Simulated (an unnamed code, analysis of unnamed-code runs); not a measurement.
# Sn_As under the (101) surface of Li3As: energy against depth, part 2 of 3

How does the energy of Sn_As change with depth under the (101) face of Li3As? Model: a cell of 48 host atoms with 1 As taken out and 1 Sn put in, a symmetric slab with vacuum.

unnamed code; plane-wave PAW DFT, PBEsol; a slab with vacuum, neutral defects.

So far. Step 2 (The clean slab): On a dense mesh the slab's energy differs by 40 meV an atom, so the supercells take one more k-point along each vector. Step 3 (Does the supercell reconstruct?): Atoms end at most 0.14 Å from the small cell's positions, with the small cell's period kept: the change of k-points moves them, and the defects are built on these positions.

### 4. The defect, layer by layer

Level of this step: plane-wave PAW DFT, PBEsol, periodic cell with vacuum; relaxation of a neutral defect in a slab (unnamed code).

Each layer's defect is relaxed from random displacements. Layer 1 is shown in full.

layer1_M1.relax/input.yaml

```yaml
crystal:
  lattice:
    - [8.682942, 0.0, 0.0]
    - [2.170736, 8.609921, 0.0]
    - [0.0, 0.0, 23.0]
  atoms:
    - { symbol: Li, position: [0.16333873, 0.34640646, 0.41133136] }
    - { symbol: Li, position: [0.1008868, 0.59668805, 0.32738382] }
    - { symbol: Li, position: [0.24351493, 1.02587024, 0.33658825] }
    - { symbol: Li, position: [0.4246929, 0.30122898, 0.24604461] }
    - { symbol: Li, position: [0.42074263, 0.31698157, 0.35407911] }
    - { symbol: Li, position: [0.32576865, 0.69645311, 0.39733604] }
    - { symbol: Li, position: [0.35403367, 0.58368203, 0.54906495] }
    - { symbol: Li, position: [0.26404014, 0.94342147, 0.45049081] }
    - { symbol: Li, position: [0.46216192, 0.15051919, 0.47111117] }
    - { symbol: Li, position: [0.09249793, 0.62964508, 0.46723827] }
    - { symbol: Li, position: [0.15600743, 0.37630623, 0.5284706] }
    - { symbol: Li, position: [0.02564532, 0.8974224, 0.53237388] }
    - { symbol: Li, position: [0.01738723, 0.93025224, 0.67211651] }
    - { symbol: Li, position: [0.45492953, 0.18006611, 0.58830311] }
    - { symbol: Li, position: [0.19750039, 0.20991752, 0.64551541] }
    - { symbol: Li, position: [0.29242868, 0.83057978, 0.60232327] }
    - { symbol: Li, position: [0.37490127, 0.5008344, 0.66295959] }
    - { symbol: Li, position: [0.19364284, 0.22523846, 0.75357402] }
    - { symbol: As, position: [0.17191949, 0.3121322, 0.29890973] }
    - { symbol: As, position: [0.03289233, 0.86835385, 0.39527071] }
    - { symbol: As, position: [0.38867131, 0.44516383, 0.45641809] }
    - { symbol: As, position: [0.22947954, 0.08175191, 0.54315339] }
    - { symbol: As, position: [0.08531285, 0.65857947, 0.6042721] }
    - { symbol: Sn, position: [0.44637148, 0.21446853, 0.70071502] }
    - { symbol: Li, position: [0.66356958, 0.3454148, 0.41149414] }
    - { symbol: Li, position: [0.60108414, 0.59606424, 0.32761983] }
    - { symbol: Li, position: [0.74356117, 1.0255586, 0.3366506] }
    - { symbol: Li, position: [0.92467911, 0.30094802, 0.24605762] }
    - { symbol: Li, position: [0.9206622, 0.31706028, 0.35408248] }
    - { symbol: Li, position: [0.8260142, 0.69644936, 0.39730304] }
    - { symbol: Li, position: [0.8541173, 0.58343233, 0.54908544] }
    - { symbol: Li, position: [0.76414916, 0.94332523, 0.45051373] }
    - { symbol: Li, position: [0.96236132, 0.15056184, 0.47111661] }
    - { symbol: Li, position: [0.59264647, 0.62929246, 0.46710707] }
    - { symbol: Li, position: [0.65566003, 0.37645463, 0.52861417] }
    - { symbol: Li, position: [0.52565862, 0.89703137, 0.53221899] }
    - { symbol: Li, position: [0.51768016, 0.92976317, 0.67235261] }
    - { symbol: Li, position: [0.9547281, 0.1809024, 0.588197] }
    - { symbol: Li, position: [0.69763963, 0.20938582, 0.64553249] }
    - { symbol: Li, position: [0.79228955, 0.83050087, 0.60220272] }
    - { symbol: Li, position: [0.87447671, 0.50112351, 0.66299409] }
    - { symbol: Li, position: [0.6936346, 0.2255348, 0.75356609] }
    - { symbol: As, position: [0.67202495, 0.31168539, 0.29894007] }
    - { symbol: As, position: [0.532887, 0.86828273, 0.39534103] }
    - { symbol: As, position: [0.88860591, 0.44513921, 0.45641306] }
    - { symbol: As, position: [0.72950087, 0.08182806, 0.54311724] }
    - { symbol: As, position: [0.58534442, 0.65850396, 0.60436577] }
    - { symbol: As, position: [0.94626506, 0.214824, 0.7006724] }
basis:
  ecutwfc: 420
  xc_grid: 2
hamiltonian:
  xc: pbesol
kpoints:
  mp_grid: { grid: [2, 3, 1] }
magnetization:
  spin_polarized: true
  initial_magnetization: 1
  spin_locking: { lock_magnetization: hard }
scf:
  occupations: { method: fermi_dirac, width: 0.01 }
  max_iter: 80
output:
  forces: true
relax:
  f_tol: 0.03
  max_steps: 90
  random_displacement: { amplitude: 0.05, seed: 8061 }
```

Run with:

```console
$ dft run input.yaml --threads 4 --pin off --max-ram 18841MiB --backend cpu --events-out ev --progress --plain --runs-dir out
```

Numbers of over 12 decimals in the logs are rounded to 6 here.

The program printed:

```text
[...]
Crystal: 48 atoms, lattice volume = 1719.467 Å³
Basis set: ecut = 420 eV, 33591 PW (Γ), exchange–correlation on 120×120×320 points (8 copies of the dense FFT grid, shifted against one another)
Bands: 192, of which v1, the nominal top of the filled ones, is band 144 counted from 1 (143 counted from 0)
Symmetry: 1 space group operations
k-points: 4 of 6 (time reversal used)
[...]
Starting moments: Σ|m| = 1 μB on 48 of 48 sites
[...]
SCF iter   1: F=—  HF=-66237.716739 eV  |F-HF|=—  |Δ(HF+E_count)|=         —  Δρ=1.14e-2 (↑1.14e-2 ↓1.06e-2)  dr2=4.38e1  dr2_m=6.91e-2  M=1.000 μB ∫|m|=1.007 μB  β_m=0.30  ethr=3.10e-3  ⟨swp⟩=8.0  Hψ=7069  notcnv=0  defer=270
[...]
spin=Collinear: LDOS preconditioning applied to the charge; magnetization (m = ρ↑ − ρ↓) channel mixes plain (no charge-response kernel on spin).
SCF iter   2: F=—  HF=-66228.065733 eV  |F-HF|=—  |Δ(HF+E_count)|=    9.65e0  Δρ=7.14e-3 (↑7.14e-3 ↓6.34e-3)  dr2=1.50e1  dr2_m=3.26e-2  M=1.000 μB ∫|m|=1.011 μB  β_m=0.44  ethr=3.10e-3  ⟨swp⟩=2.8  Hψ=2165  notcnv=0  defer=328
[...]
SCF iter  21: F=-66223.842031 eV  HF=-66223.842032 eV  |F-HF|=1.25e-6  |Δ(HF+E_count)|=   1.96e-6  Δρ=9.13e-6 (↑8.35e-6 ↓9.13e-6)  dr2=1.05e-5  dr2_m=4.32e-8  M=1.000 μB ∫|m|=1.052 μB  ethr=5.28e-9  ⟨swp⟩=3.0  Hψ=3570  notcnv=0
SCF 1 converged in 21 iterations: F = -66223.842031 eV  dr2 = 1.05e-5
[...]
relax step   1: F+E_penalty+E_count = -66223.84203123 eV  Δ(F+E_penalty+E_count) = +0.000e0 eV  max|allowed force component| = 8.581e-1 eV/Å  Δτ_max = 0.0000 Å  (21 SCF iters, dr2 threshold 2.25e-5 eV, accepted)
[... from here on, the SCF cycles and remarks between the steps are left out, and one step in 2 is shown ...]
relax step   2: F+E_penalty+E_count = -66224.47375558 eV  Δ(F+E_penalty+E_count) = -6.317e-1 eV  max|allowed force component| = 2.124e-1 eV/Å  Δτ_max = 0.1969 Å  (15 SCF iters, dr2 threshold 4.60e-5 eV, accepted)
relax step   4: F+E_penalty+E_count = -66224.60718484 eV  Δ(F+E_penalty+E_count) = -3.076e-2 eV  max|allowed force component| = 5.724e-2 eV/Å  Δτ_max = 0.2000 Å  (9 SCF iters, accepted)
relax step   6: F+E_penalty+E_count = -66224.64983018 eV  Δ(F+E_penalty+E_count) = -2.017e-2 eV  max|allowed force component| = 7.961e-2 eV/Å  Δτ_max = 0.1950 Å  (9 SCF iters, dr2 threshold 1.36e-6 eV, accepted)
relax step   8: F+E_penalty+E_count = -66224.68395311 eV  Δ(F+E_penalty+E_count) = -1.727e-2 eV  max|allowed force component| = 5.583e-2 eV/Å  Δτ_max = 0.2000 Å  (20 SCF iters, dr2 threshold 2.13e-6 eV, accepted)
relax step  10: F+E_penalty+E_count = -66224.69762807 eV  Δ(F+E_penalty+E_count) = -6.981e-3 eV  max|allowed force component| = 6.441e-2 eV/Å  Δτ_max = 0.1747 Å  (12 SCF iters, accepted)
relax step  12: F+E_penalty+E_count = -66224.71300051 eV  Δ(F+E_penalty+E_count) = -1.000e-2 eV  max|allowed force component| = 4.024e-2 eV/Å  Δτ_max = 0.0978 Å  (7 SCF iters, dr2 threshold 7.88e-6 eV, accepted)
relax step  14: F+E_penalty+E_count = -66224.75749665 eV  Δ(F+E_penalty+E_count) = -2.486e-2 eV  max|allowed force component| = 7.502e-2 eV/Å  Δτ_max = 0.1932 Å  (10 SCF iters, dr2 threshold 1.56e-6 eV, accepted)
relax step  16: F+E_penalty+E_count = -66224.78201597 eV  Δ(F+E_penalty+E_count) = -7.938e-3 eV  max|allowed force component| = 3.204e-2 eV/Å  Δτ_max = 0.0924 Å  (8 SCF iters, dr2 threshold 1.61e-6 eV, accepted)
relax step  17: F+E_penalty+E_count = -66224.78622360 eV  Δ(F+E_penalty+E_count) = -4.208e-3 eV  max|allowed force component| = 1.593e-2 eV/Å  Δτ_max = 0.0501 Å  (9 SCF iters, accepted)
SCF converged after 9 iterations
Stability checked in part: among states of this total moment the steps that led to this state did not find it unstable. No probe was made; neither looks for a lower state of another moment (fixed_total_moment; see scf.lower_state_search)
Magnetization: 1.0000 μB (144.0000 up, 143.0000 down)
Absolute magnetization: 1.0940 μB (∫|ρ↑−ρ↓|, with the PAW one-centre terms)
[...]
Per-site moments (μB) at R_I (Å): [(0.000708526, 1.056036), (0.0010246, 1.041591), (0.000338581, 1.073406), [... 45 left out ...]
Free energy (F): -66224.786224 eV
[...]
Internal energy: -66224.786224 eV  (E = F + TS)
E sigma→0 (E₀):  -66224.786224 eV
Fermi energy:    0.487609 (↑ 0.747534, ↓ 0.487531) eV
[...]
--- Forces (eV/Å), atoms counted from 1 ---
  atom   1  Li    -0.00015950     0.00064192    -0.00091608
  atom   2  Li     0.00015373     0.00120183     0.00236700
  [... 11 atoms left out ...]
  atom  14  Li    -0.00281417    -0.00117457     0.00347555
  atom  15  Li    -0.00055032     0.00537075     0.00492873
  [... 1 atom left out ...]
  atom  17  Li    -0.00652955     0.00208937    -0.00828319
  atom  18  Li    -0.00286395    -0.00230264    -0.00283734
  [... 3 atoms left out ...]
  atom  22  As     0.00072106     0.00108034     0.01347481
  [... 1 atom left out ...]
  atom  24  Sn     0.00213697     0.00171013    -0.00125436
  [... 12 atoms left out ...]
  atom  37  Li     0.00695573     0.00611980     0.00150550
  [... 1 atom left out ...]
  atom  39  Li     0.00189676    -0.01036984    -0.00584529
  [... 2 atoms left out ...]
  atom  42  Li     0.00130182    -0.01178285    -0.00677870
  [... 5 atoms left out ...]
  atom  48  As    -0.00245732     0.01593002    -0.00213688
  max |Σ_I F_I| component: 4.63e-5 eV/Å
--- Relaxed structure (17 steps of the walk, 17 accepted, 0 SCFs on fresh bases) ---
  F+E_penalty+E_count = -66224.78622360 eV   max|allowed force component| = 1.593e-2 eV/Å
  atoms:
    - { symbol: Li, position: [0.161297, 0.348036, 0.413869] }
    - { symbol: Li, position: [0.097073, 0.604266, 0.325000] }
    [... 11 atoms left out ...]
    - { symbol: Li, position: [0.453672, 0.194026, 0.577549] }
    - { symbol: Li, position: [0.200700, 0.206004, 0.642195] }
    [... 1 atom left out ...]
    - { symbol: Li, position: [0.346205, 0.520480, 0.654009] }
    - { symbol: Li, position: [0.197271, 0.123527, 0.749565] }
    [... 3 atoms left out ...]
    - { symbol: As, position: [0.226787, 0.089938, 0.539087] }
    [... 1 atom left out ...]
    - { symbol: Sn, position: [0.491849, 0.081096, 0.693999] }
    [... 12 atoms left out ...]
    - { symbol: Li, position: [0.561344, 0.766759, 0.704021] }
    [... 1 atom left out ...]
    - { symbol: Li, position: [0.682056, 0.282699, 0.646613] }
    [... 2 atoms left out ...]
    - { symbol: Li, position: [0.757034, 0.124788, 0.747916] }
    [... 5 atoms left out ...]
    - { symbol: As, position: [0.950734, 0.231025, 0.697098] }
```

Elapsed: 23 min, on 4 threads of Arm Neoverse V2, shared host; peak memory 6.1 GiB; 88 min of CPU time.

The steps of the relaxation:

```csv
step,energy less that of the first step (eV),largest force component (eV/Å)
1,0.0000,0.8581
2,-0.6317,0.2124
3,-0.7344,0.1067
4,-0.7652,0.0572
5,-0.7876,0.0688
6,-0.8078,0.0796
7,-0.8247,0.0606
8,-0.8419,0.0558
9,-0.8486,0.0394
10,-0.8556,0.0644
11,-0.8610,0.0888
12,-0.8710,0.0402
13,-0.8906,0.0871
14,-0.9155,0.0750
15,-0.9320,0.0549
16,-0.9400,0.0320
17,-0.9442,0.0159
```

The atoms that moved most (Å, from the sites as typed, ahead of the random displacement, the mean shift of all atoms taken out):

```
atom      dx      dy      dz  length
Li37   0.025  -1.396   0.730   1.576
Sn24   0.105  -1.141  -0.152   1.156
Li42   0.331  -0.860  -0.128   0.930
Li18  -0.190  -0.868  -0.090   0.893
Li39   0.023   0.639   0.027   0.640
Li16   0.347   0.341   0.400   0.630
Li40  -0.320   0.293   0.372   0.571
 Li7  -0.024   0.367  -0.077   0.376
```

Neighbours of Sn24 at the end:

```csv
atom,distance (Å)
Li37,2.717
Li42,2.725
Li15,2.769
Li18,2.801
Li14,2.851
Li39,2.927
Li40,3.096
Li16,3.157
```

All relaxations:

```csv
layer,depth (Å),moment (μB),outcome,structures computed,largest displacement from the input (Å),time
1,1.22,1,converged,17,1.58,23 min
2,3.43,1,converged,8,0.65,8.5 min
3,4.84,1,converged,13,1.21,14 min
```

The relaxation ends 20 meV an atom lower than the displaced start, with a largest force component of 0.016 eV/Å.

[end of part 2 of 3]

[Logs are printed without paths, hosts, clocks, repeated set-up lines and the standing remarks that a program may print on its own settings, such as how far it seeks lower states.]

[Hosts, paths, dates, database ids (printed as entryN), source tags and the programs' standing remarks are cut or masked in the printed files.]

[Maps of the electrostatic potential energy from the unnamed code leave out the sawtooth potential of an applied field or a dipole correction, so their vacuum need not be flat.]
